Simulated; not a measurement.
# AlAs (F-43m): calculation of the elastic constants

What are the elastic constants of AlAs (F-43m), and is the cell stable? Wanted for AlAs (F-43m): a calculation of the elastic constants.

Computed with an electronic-structure code, driven from Python. Level of theory: DFT PBE, plane waves, PAW.

**Measured values to compare with.**

From a printed reference work, data compilation, for a bulk crystal of AlAs at 291 K: lattice constant a 5.66139 Å.

The results are compared with them further down.

## 1. Starting point

Symmetry: F-43m, No. 216, cubic system. The conventional cell has a = 5.661 Å, b = 5.661 Å, c = 5.661 Å, α = 90.00°, β = 90.00°, γ = 90.00°. Al (site symmetry -43m) has 4 As at 2.45 Å as nearest neighbours. As (site symmetry -43m) has 4 Al at 2.45 Å as nearest neighbours.

No structure file is read: the coordinates are typed or built in the script.

## 2. The code

Input file elastic_alas.py:

```python
"""Elastic constants of AlAs."""

from dataclasses import replace

import dft as az
import numpy as np

config = {
    "functional": "pbe",
    "kgrid": (7, 7, 7),
}


def main() -> None:
    vectors = np.array([
        [0.0, 2.8304, 2.8304],
        [2.8304, 0.0, 2.8304],
        [2.8304, 2.8304, 0.0],
    ])
    system = (
        az.Lattice.of(vectors)
        .atom("Al", (0.0, 0.0, 0.0))
        .atom("As", (0.25, 0.25, 0.25))
    )

    calculation = (
        system.calculation()
        .functional(config["functional"])
        .occupations(az.OccupationsMethod.FIXED)
        .scf(lower_state_search="off")
        .kpoints(*config["kgrid"])
    )
    # first bring the cell to zero stress
    rest = calculation.relax(cell=True).run().lattice
    relaxed = az.Crystal(lattice=az.Lattice.of(rest.cell_ang))
    for site in rest.sites:
        relaxed = relaxed.atom(site.symbol, site.position_frac)
    calculation = replace(calculation, crystal=relaxed)
    print("relaxed volume {:.3f} A^3".format(abs(np.linalg.det(rest.cell_ang))))
    res = calculation.elastic("relaxed-ion", amplitude=0.01).run()
    elastic = res.elastic

    print(np.array2string(np.round(elastic.c_gpa, 1) + 0.0, suppress_small=True))
    print("Voigt stress of the unstrained cell (GPa, tension positive):", np.round(elastic.sigma0_gpa, 3) + 0.0)
    print("smallest eigenvalue of C:", round(elastic.stability.min_eigenvalue_gpa, 1), "GPa; tensor positive definite:", elastic.stability.min_eigenvalue_gpa > 0)
    # averaged moduli need a positive definite tensor
    if elastic.stability.min_eigenvalue_gpa > 0:
        for name, value in elastic.moduli.to_plain().items():
            print(f"{name:14s} {value:9.3f}")


if __name__ == "__main__":
    main()
```

## 3. The input behind the calls

The engine receives this input (first run):

```yaml
crystal:
  lattice:
    - [0.0, 2.8304, 2.8304]
    - [2.8304, 0.0, 2.8304]
    - [2.8304, 2.8304, 0.0]
  atoms:
    - { symbol: Al, position: [0.0, 0.0, 0.0] }
    - { symbol: As, position: [0.25, 0.25, 0.25] }
kpoints:
  mp_grid:
    grid: [7, 7, 7]
hamiltonian:
  xc: pbe
scf:
  lower_state_search: "off"
  occupations:
    method: fixed
relax:
  cell: {}
```

## 4. Launch

On the command line:

```
$ python elastic_alas.py
```

The log of the run:

```text
DeckWarning: basis.ecutwfc = 420 eV, auto-derived from the records' recommended cutoffs: set by Al (normal level)
relaxed volume 46.975 A^3
[[104.2  49.1  49.1   0.    0.    0. ]
 [ 49.1 104.2  49.1   0.    0.    0. ]
 [ 49.1  49.1 104.2   0.    0.    0. ]
 [  0.    0.    0.   51.4   0.    0. ]
 [  0.    0.    0.    0.   51.4   0. ]
 [  0.    0.    0.    0.    0.   51.4]]
Voigt stress of the unstrained cell (GPa, tension positive): [-0.029 -0.029 -0.029  0.     0.     0.   ]
smallest eigenvalue of C: 51.4 GPa; tensor positive definite: True
k_voigt_gpa       67.428
k_reuss_gpa       67.428
k_hill_gpa        67.428
g_voigt_gpa       41.846
g_reuss_gpa       38.180
g_hill_gpa        40.013
youngs_gpa       100.216
poisson            0.252
```

(Warnings from the package without file and line.)

Run time: 67 s. Hardware: 1 thread of Arm Neoverse V1, shared host; peak memory 0.45 GiB.

## 5. Inputs of later runs

The engine's inputs for the other runs:

Run 2, against run 1:

```diff
@@ -3,3 +3,3 @@
-    - [0.0, 2.8304, 2.8304]
-    - [2.8304, 0.0, 2.8304]
-    - [2.8304, 2.8304, 0.0]
+    - [1.1241664547575895e-33, 2.863814433377693, 2.863814433377693]
+    - [2.863814433377693, 3.022192537011197e-33, 2.863814433377693]
+    - [2.863814433377693, 2.863814433377693, 4.3820199482902076e-33]
@@ -7 +7 @@
-    - { symbol: Al, position: [0.0, 0.0, 0.0] }
+    - { symbol: Al, position: [-7.153526578887618e-34, 7.210230282262501e-34, 7.2492140783327345e-34] }
@@ -18,2 +18,3 @@
-relax:
-  cell: {}
+elastic:
+  mode: relaxed_ion
+  amplitude: 0.01
```

A comment line of the script is reworded here; the code is as run.

## 6. The engine's runs

One row for each of the 2 runs:

```
run        kind of run  energy from run 2 (meV/atom)  final volume (Å³/atom)  pressure (GPa)  gap on the mesh (eV)  SCF cycles in all  CPU time (s)
  1         relaxation                          0.00                   23.49            0.03                  1.60                 20           4.1
  2  elastic constants                          0.00                   23.49            0.03                  1.60                156            62
```

## 7. Path of the relaxation of run 1

Step by step:

```
step  E - E(step 1) (eV/cell)  largest force component (eV/Å)  pressure (GPa)  volume (Å³)
   1                   0.0000                          0.0000            2.59        45.35
   2                  -0.0123                          0.0000            0.33        46.76
   3                  -0.0125                          0.0000            0.02        46.97
   4                  -0.0129                          0.0000            0.03        46.97
```

Step 1 is the start. Step 4 repeats the geometry before it on a plane-wave basis chosen anew for that cell, so its energy need not be comparable with the rows above.

Lengths and angles in the start's conventional setting:

|  | before | after | change |
| --- | --- | --- | --- |
| a (Å) | 5.661 | 5.728 | +1.2 % |
| b (Å) | 5.661 | 5.728 | +1.2 % |
| c (Å) | 5.661 | 5.728 | +1.2 % |
| volume (Å³/atom) | 22.67 | 23.49 | +3.6 % |
| shortest distance (Å) | 2.451 | 2.480 | +1.2 % |
| space group (0.01 Å) | F-43m | F-43m | same |

The run keeps the 24 symmetry operations of the start, so it could not have lowered the symmetry.

## 8. The elastic tensor

C in GPa, Voigt order xx yy zz yz xz xy:

```
104.2  49.1  49.1   0.0   0.0   0.0
 49.1 104.2  49.1   0.0   0.0   0.0
 49.1  49.1 104.2   0.0   0.0   0.0
  0.0   0.0   0.0  51.4   0.0   0.0
  0.0   0.0   0.0   0.0  51.4   0.0
  0.0   0.0   0.0   0.0   0.0  51.4
```

Its eigenvalues (GPa): 51.4, 51.4, 51.4, 55.1, 55.1, 202.3.

## 9. Outcome

| quantity | value |
| --- | --- |
| runs compared | 2 |
| moves of the relaxation of run 1 | 2 |
| energy gained in run 1 (ahead of the last change of basis) | 6.3 meV/atom |
| last largest force component of run 1 | 0.0000 eV/Å |
| relaxed conventional cell of run 1 | a = 5.728 Å, b = 5.728 Å, c = 5.728 Å, α = 90.00°, β = 90.00°, γ = 90.00° |
| space group at the end of run 1 | F-43m |
| bulk modulus (Hill) | 67.4 GPa |
| shear modulus (Hill) | 40.0 GPa |
| least eigenvalue of C | 51.4 GPa |

In words: In CPU time, run 2 (elastic constants) cost about 15 times as much as run 1 (relaxation). Against the measured lattice constant a of AlAs, 5.66139 Å (291 K; a printed reference work, data compilation), the calculated 5.728 Å is off by +1.2 %. That is the cell relaxed with PBE, without thermal expansion or zero-point motion. In run 1, over 2 moves the cell grew by 3.6 % in volume, and the space group stayed F-43m. C is positive definite: mechanically stable against homogeneous strain. The ratio K/G is 1.69, on the brittle side of Pugh's 1.75. A positive definite tensor excludes instabilities under uniform strain alone; phonons elsewhere in the zone can still be imaginary. The constants belong to the cell that was strained; where it wasn't relaxed first it may be under stress.
